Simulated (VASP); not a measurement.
# AgI in VASP: one cell, several levels of theory

Aim: gap, levels, forces and stress of AgI built on the zincblende prototype, under +2.6 % equal strain in all directions at fixed geometry. Runs: PBE, r2SCAN. The results are then set beside those of the unnamed code for the same cell.

Code: VASP 6.6.1. PAW datasets, plane waves. The values are computed, spin-unpolarised, and not measurements.

## 1. Starting point

The cell comes from an earlier relaxation with r2SCAN in another program.

Space group F-43m (No. 216), cubic; a = 6.751 Å in the conventional setting, 38.47 Å³ an atom. Ag has 4 I at 2.92 Å; I has 4 Ag at 2.92 Å.

As a file:

```cif
data_structure
_symmetry_space_group_name_H-M 'F-43m'
_symmetry_Int_Tables_number 216
_cell_length_a 6.7514
_cell_length_b 6.7514
_cell_length_c 6.7514
_cell_angle_alpha 90.000
_cell_angle_beta 90.000
_cell_angle_gamma 90.000
_cell_volume 307.74
loop_
_atom_site_label
_atom_site_type_symbol
_atom_site_symmetry_multiplicity
_atom_site_Wyckoff_symbol
_atom_site_fract_x
_atom_site_fract_y
_atom_site_fract_z
_atom_site_occupancy
Ag1 Ag 4 a 0.00000 0.00000 0.00000 1
I1 I 4 d 0.25000 0.25000 0.75000 1
```

## 2. Single point with PBE

The input, INCAR:

```
ENCUT = 520.000000
SIGMA = 0.020000
EDIFF = 1.00e-07
GGA = PE
PREC = Accurate
IBRION = -1
ISIF = 2
ISMEAR = -1
NBANDS = 16
NELM = 120
NSW = 0
LASPH = .TRUE.
LCHARG = .TRUE.
LELF = .TRUE.
LWAVE = .FALSE.
LREAL = .FALSE.
```

The input, KPOINTS:

```
KPOINTS created by Atomic Simulation Environment
0
Gamma
6 6 6
0 0 0
```

The input, KPOINTS_OPT:

```
special points
6
Reciprocal
0.0000000000 0.0000000000 0.0000000000 1
-0.5000000000 -0.5000000000 0.0000000000 1
-0.3750000000 -0.3750000000 0.2500000000 1
-0.3750000000 0.0000000000 0.3750000000 1
0.0000000000 0.0000000000 0.5000000000 1
-0.5000000000 -0.2500000000 0.2500000000 1
```

The input, POSCAR:

```
Ag I
 1.0000000000000000
     0.0000000000000000    3.3757221564000002    3.3757221564000002
     3.3757221564000002    0.0000000000000000    3.3757221564000002
     3.3757221564000002    3.3757221564000002    0.0000000000000000
 Ag  I
   1   1
Cartesian
  0.0000000000000000  0.0000000000000000  0.0000000000000000
  1.6878610781999999  1.6878610781999999  1.6878610781999999
```

The run uses the recommended PBE PAW datasets (18 valence electrons a neutral cell).

On the command line:

```
$ mpirun -np 1 vasp_std
```

Standard output, without the iteration lines:

```text
POSCAR found type information on POSCAR AgI
 POSCAR found :  2 types and       2 ions
 LDA part: xc-table for (Slater+PW92), standard interpolation
 POSCAR, INCAR and KPOINTS ok, starting setup
 FFT: planning ... GRIDC
 FFT: planning ... GRID_SOFT
 FFT: planning ... GRID
 WAVECAR not read
 entering main loop
 Start KPOINTS_OPT (optional k-point list driver)
k-point batch [1-6\6]
```

OSZICAR:

```text
N       E                     dE             d eps       ncg     rms          rms(c)
DAV:   1     0.922832592216E+02    0.92283E+02   -0.76797E+03   520   0.941E+02
DAV:   2    -0.131966915388E+01   -0.93603E+02   -0.87385E+02   616   0.191E+02
DAV:   3    -0.479464529785E+01   -0.34750E+01   -0.34659E+01   664   0.378E+01
DAV:   4    -0.485051342316E+01   -0.55868E-01   -0.55866E-01   728   0.440E+00
DAV:   5    -0.485092858271E+01   -0.41516E-03   -0.41515E-03   696   0.300E-01    0.391E+00
DAV:   6    -0.477288072136E+01    0.78048E-01   -0.19869E-01   560   0.625E+00    0.305E+00
DAV:   7    -0.477258004292E+01    0.30068E-03   -0.44611E-02   568   0.123E+00    0.136E+00
DAV:   8    -0.477319523936E+01   -0.61520E-03   -0.30480E-03   584   0.506E-01    0.266E-01
DAV:   9    -0.477344228562E+01   -0.24705E-03   -0.49252E-04   616   0.263E-01    0.571E-02
DAV:  10    -0.477347977263E+01   -0.37487E-04   -0.33693E-05   624   0.620E-02    0.214E-02
DAV:  11    -0.477352228844E+01   -0.42516E-04   -0.51579E-05   584   0.514E-02    0.126E-02
DAV:  12    -0.477352226670E+01    0.21739E-07   -0.33058E-06   624   0.164E-02    0.981E-03
DAV:  13    -0.477352256546E+01   -0.29876E-06   -0.10590E-06   632   0.611E-03    0.192E-03
DAV:  14    -0.477352260957E+01   -0.44111E-07   -0.19687E-07   584   0.321E-03
   1 F= -.47735226E+01 E0= -.47735226E+01  d E =-.126663E-11
       N       E                     dE             ncg
DAV:   1     0.887834143031E+03   -0.24090E+04      192
DAV:   2     0.355432844958E+03   -0.53240E+03      240
DAV:   3     0.335125440430E+03   -0.20307E+02      248
DAV:   4     0.334812983522E+03   -0.31246E+00      296
DAV:   5     0.334812017095E+03   -0.96643E-03      256
DAV:   6     0.334811992265E+03   -0.24830E-04      328
DAV:   7     0.334811992177E+03   -0.88105E-07      256
```

The lines after F= are the extra pass for the points of KPOINTS_OPT, at fixed density; their E is not a total energy.

Parts of OUTCAR:

```text
k-points           NKPTS =     16   k-points in BZ     NKDIM =     16   number of bands    NBANDS=     16

   NELECT =      18.0000    total number of electrons

   dimension x,y,z NGX =    36 NGY =   36 NGZ =   36
   dimension x,y,z NGXF=    72 NGYF=   72 NGZF=   72

  energy-cutoff  :      520.00
  volume of cell :       76.94
      direct lattice vectors                 reciprocal lattice vectors
     0.000000000  3.375722156  3.375722156    -0.148116455  0.148116455  0.148116455
     3.375722156  0.000000000  3.375722156     0.148116455 -0.148116455  0.148116455
     3.375722156  3.375722156  0.000000000     0.148116455  0.148116455 -0.148116455

 k-points in reciprocal lattice and weights: KPOINTS created by Atomic Simulation Env
   0.00000000  0.00000000  0.00000000       0.005
   0.16666667  0.00000000  0.00000000       0.037
   0.33333333  0.00000000  0.00000000       0.037
   0.50000000  0.00000000  0.00000000       0.019
   0.16666667  0.16666667  0.00000000       0.028
   0.33333333  0.16666667  0.00000000       0.111
   0.50000000  0.16666667  0.00000000       0.111
  -0.33333333  0.16666667  0.00000000       0.111
[... 8 more k-points ...]

 E-fermi :   2.3715

 k-point     1 :       0.0000    0.0000    0.0000
  band No.  band energies     occupation
      1     -10.2967      2.00000
      2      -1.6657      2.00000
      3      -1.6657      2.00000
      4      -1.6657      2.00000
      5      -0.7131      2.00000
      6      -0.7131      2.00000
      7       1.9098      2.00000
      8       1.9098      2.00000
      9       1.9098      2.00000
     10       3.2607      0.00000
     11       7.8460      0.00000
     12       7.8460      0.00000
     13       7.8460      0.00000
     14      10.7186      0.00000
     15      11.8354      0.00000
     16      11.8354      0.00000

 k-point     2 :       0.1667    0.0000    0.0000
  band No.  band energies     occupation
      1     -10.2467      2.00000
      2      -1.6815      2.00000
      3      -1.6271      2.00000
      4      -1.6271      2.00000
      5      -0.7162      2.00000
      6      -0.7162      2.00000
      7       1.0417      2.00000
      8       1.7635      2.00000
      9       1.7635      2.00000
     10       4.0668      0.00000
     11       7.5417      0.00000
     12       8.0829      0.00000
     13       8.0829      0.00000
     14      11.1967      0.00000
     15      11.1967      0.00000
     16      11.5279      0.00000

 k-point     3 :       0.3333    0.0000    0.0000
  band No.  band energies     occupation
      1     -10.1433      2.00000
      2      -1.6344      2.00000
      3      -1.5532      2.00000
      4      -1.5532      2.00000
      5      -0.7064      2.00000
      6      -0.7064      2.00000
      7      -0.0610      2.00000
      8       1.4797      2.00000
      9       1.4797      2.00000
     10       4.6590      0.00000
     11       8.0840      0.00000
     12       8.3015      0.00000
     13       8.3015      0.00000
     14      11.1055      0.00000
     15      11.4827      0.00000
     16      11.4827      0.00000

 k-point     4 :       0.5000    0.0000    0.0000
  band No.  band energies     occupation
      1     -10.0899      2.00000
      2      -1.5192      2.00000
      3      -1.5192      2.00000
      4      -1.5103      2.00000
      5      -0.6901      2.00000
      6      -0.6901      2.00000
      7      -0.6086      2.00000
      8       1.3379      2.00000
      9       1.3379      2.00000
     10       4.7165      0.00000
     11       8.2786      0.00000
     12       8.2786      0.00000
     13       8.8938      0.00000
     14      11.0703      0.00000
     15      12.6060      0.00000
     16      12.6060      0.00000

 k-point     5 :       0.1667    0.1667    0.0000
  band No.  band energies     occupation
      1     -10.2300      2.00000
      2      -1.7301      2.00000
      3      -1.5899      2.00000
      4      -1.5899      2.00000
      5      -0.7405      2.00000
      6      -0.6967      2.00000
      7       1.1005      2.00000
      8       1.5389      2.00000
      9       1.5389      2.00000
     10       4.4018      0.00000
     11       7.0008      0.00000
     12       8.4347      0.00000
     13       8.4347      0.00000
     14      10.0719      0.00000
     15      11.9835      0.00000
     16      12.3080      0.00000

 k-point     6 :       0.3333    0.1667    0.0000
  band No.  band energies     occupation
      1     -10.1443      2.00000
      2      -1.7290      2.00000
      3      -1.5080      2.00000
      4      -1.5045      2.00000
      5      -0.7415      2.00000
      6      -0.6834      2.00000
      7       0.2534      2.00000
      8       1.2249      2.00000
      9       1.2503      2.00000
     10       5.1403      0.00000
     11       6.9594      0.00000
     12       8.4740      0.00000
     13       8.8635      0.00000
     14      10.3285      0.00000
     15      12.1236      0.00000
     16      12.6515      0.00000

 k-point     7 :       0.5000    0.1667    0.0000
  band No.  band energies     occupation
      1     -10.0735      2.00000
      2      -1.5957      2.00000
      3      -1.4611      2.00000
      4      -1.4154      2.00000
      5      -0.6965      2.00000
      6      -0.6853      2.00000
      7      -0.5084      2.00000
      8       0.9268      2.00000
      9       1.1248      2.00000
     10       5.3410      0.00000
     11       7.5821      0.00000
     12       8.7060      0.00000
     13       8.7853      0.00000
     14      11.2169      0.00000
     15      12.5845      0.00000
     16      12.6605      0.00000

 k-point     8 :      -0.3333    0.1667    0.0000
  band No.  band energies     occupation
      1     -10.0912      2.00000
      2      -1.5399      2.00000
      3      -1.5135      2.00000
      4      -1.4997      2.00000
      5      -0.7212      2.00000
      6      -0.6925      2.00000
      7      -0.3046      2.00000
      8       0.8285      2.00000
      9       1.3425      2.00000
     10       5.3213      0.00000
     11       7.8433      0.00000
     12       8.2951      0.00000
     13       8.6038      0.00000
     14      11.1626      0.00000
     15      11.9291      0.00000
     16      12.8297      0.00000

[... the tables of k-points 9 to 16 left out ...]

  Total       -0.6163827     -0.6163827     -0.6163827     -0.0000000     -0.0000000     -0.0000000
  in kB      -12.8360373    -12.8360373    -12.8360373     -0.0000000     -0.0000000     -0.0000000
  external PRESSURE =     -12.8360373 kB  Pullay stress =       0.0000000 kB

 POSITION                                       TOTAL-FORCE (eV/Angst)
 -----------------------------------------------------------------------------------
      0.00000      0.00000      0.00000         0.000000      0.000000      0.000000
      1.68786      1.68786      1.68786        -0.000000     -0.000000     -0.000000
 -----------------------------------------------------------------------------------
    total drift:                                0.000000      0.000000      0.000000

  FREE ENERGIE OF THE ION-ELECTRON SYSTEM (eV)
  ---------------------------------------------------
  free  energy   TOTEN  =        -4.7735226096 eV

  energy  without entropy=       -4.7735226096  energy(sigma->0) =       -4.77352261
```

Hardware: 1 MPI rank of Intel Xeon Platinum 8488C, shared host.

The levels at the points of KPOINTS_OPT are read from vasprun.xml.

Band energies at the special points (eV, zero at the top of v, the last band that the electrons fill by count):

```
point    v−1      v     c   c+1
    Γ   0.00   0.00  1.35  5.94
    X  -1.43  -1.43  3.85  3.93
    U  -1.62  -1.14  3.98  5.00
    K  -1.62  -1.14  3.98  5.00
    L  -0.57  -0.57  2.81  6.37
    W  -1.68  -1.33  4.48  5.36
```

Gap with PBE: 1.35 eV, direct (Γ). The pressure is -1.28 GPa; the forces vanish within 0.01 eV/Å.

The maps below are laid out on this run's own conventional cell (a, b, c = 6.751, 6.751, 6.751 Å).

Density in a lattice plane of the grid's cell (edges 6.75 and 6.75 Å, at 0.000 of the third edge), which holds Ag.

Values in e/Å³, 12 rows by 12 columns:
```
3.25 1.38 0.20 0.06 0.03 0.01 0.01 0.01 0.03 0.06 0.20 1.38
0.32 0.20 0.10 0.07 0.05 0.03 0.02 0.03 0.05 0.07 0.10 0.20
0.05 0.06 0.07 0.09 0.07 0.06 0.05 0.06 0.07 0.09 0.07 0.06
0.02 0.03 0.05 0.07 0.10 0.20 0.32 0.20 0.10 0.07 0.05 0.03
0.01 0.01 0.03 0.06 0.20 1.38 3.25 1.38 0.20 0.06 0.03 0.01
0.00 0.01 0.02 0.05 0.32 3.25 7.93 3.25 0.32 0.05 0.02 0.01
0.01 0.01 0.03 0.06 0.20 1.38 3.25 1.38 0.20 0.06 0.03 0.01
0.02 0.03 0.05 0.07 0.10 0.20 0.32 0.20 0.10 0.07 0.05 0.03
0.05 0.06 0.07 0.09 0.07 0.06 0.05 0.06 0.07 0.09 0.07 0.06
0.32 0.20 0.10 0.07 0.05 0.03 0.02 0.03 0.05 0.07 0.10 0.20
3.25 1.38 0.20 0.06 0.03 0.01 0.01 0.01 0.03 0.06 0.20 1.38
7.93 3.25 0.32 0.05 0.02 0.01 0.00 0.01 0.02 0.05 0.32 3.25
```
Columns run along the first of these edges and rows up along the second, over one cell in 12 and 12 even steps from the bottom left corner. Atoms in the plane (fractional): Ag at (0.00, 0.00), Ag at (0.50, 0.50).

ELF in the same plane.

Ten even steps from ' ' (0.00) to '@' (0.48):
```
    ::++--::....                  ....::--++::  
::--++==--::::::::..          ..::::::::--==++--
++====------++**++--..      ..--++++++------====
--::::::==##%%%%**==::..  ..::==**%%%%**==::::::
....::--**@@@@@@**--::......::--**@@@@@@**--::..
  ..::==**%%%%##==::::::--::::::==##%%%%**==::..
    ..--++++++--------==++====------++**++--..  
      ..::::::::--==++--::--++==--::::::::..    
          ....::--++::      ::++--::....        
            ..::====..      ..====::..          
          ....::--++::      ::++--::....        
      ..::::::::--==++--::--++==--::::::::..    
    ..--++++++------====++====------++**++--..  
  ..::==**%%%%**==::::::--::::::==##%%%%**==::..
....::--**@@@@@@**--::......::--**@@@@@@**--::..
--::::::==##%%%%**==::..  ..::==**%%%%##==::::::
++====------++**++--..      ..--++++++--------==
::--++==--::::::::..          ..::::::::--==++--
    ::++--::....                  ....::--++::  
    ..====::..                      ..::====..  
```
Columns run along the first of these edges and rows up along the second, over one cell in 24 and 20 even steps from the bottom left corner. Atoms in the plane (fractional): Ag at (0.00, 0.00), Ag at (0.50, 0.50).

Both are smooth fields of the valence electrons: close to the nuclei they are not physical.

Outside the cores ELF peaks at 0.88 in the shell around I, 0.9 Å from I.

(Continued in part 2 of 2.)

Wall-clock times with 2 atoms in the input: PBE single point, 27 s; r2SCAN single point, 83 s. They ran on one MPI rank of Intel Xeon Platinum 8488C. This isn't a like-for-like benchmark. The machines were shared with other jobs.
